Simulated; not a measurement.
## ¹⁴N nuclear quadrupole resonance in Si₂N₂O

Cell: a measured structure from the Crystallography Open Database (COD), ions relaxed with PBE at fixed cell.

```cif
data_Si2N2O
_symmetry_space_group_name_H-M 'Cmc2_1'
_symmetry_Int_Tables_number 36
_cell_length_a 8.8690
_cell_length_b 5.4930
_cell_length_c 4.8490
_cell_angle_alpha 90.000
_cell_angle_beta 90.000
_cell_angle_gamma 90.000
loop_
_atom_site_label
_atom_site_type_symbol
_atom_site_symmetry_multiplicity
_atom_site_Wyckoff_symbol
_atom_site_fract_x
_atom_site_fract_y
_atom_site_fract_z
Si Si 8 b 0.1757 0.8472 0.7238
N N 8 b 0.2141 0.8746 0.3766
O O 4 a 0.5000 0.2755 0.7833
```

One atom of each set is listed; the run and its k-mesh use a cell of 10 atoms with edges of 5.22, 5.22, 4.85 Å.

Level of theory: DFT, PBEsol, plane waves and PAW, scalar-relativistic, 420 eV cutoff, Γ-centred 7×7×6 k-points, Fermi–Dirac smearing 0.02 eV.

¹⁴N: I = 1, Q = 20.44 mb (year-2017 value). Static lattice, zero field.

**Question.** At which frequencies do the ¹⁴N NQR lines lie?

**Answer.** For I = 1 the lines are ν± = (3/4)|C_Q|(1 ± η/3) and ν₀ = |C_Q|η/2.

```tsv
site	atoms	V_zz (10²¹ V/m²)	C_Q (MHz)	η	line frequencies (MHz)
N	4	-4.63	-2.29	0.04	0.0459, 1.69, 1.74
```

At N V_zz stands upright on the plane through its three neighbours (within 2°).

Hardware: 4 threads of Intel Xeon Platinum 8488C (Sapphire Rapids) (x86_64; 16 cores open to the job, memory cap 8.0 GiB, no GPU), a shared host with a load of 0.4 a core. Wall time 7.2 s, CPU time 26 s, peak memory 0.58 GiB.
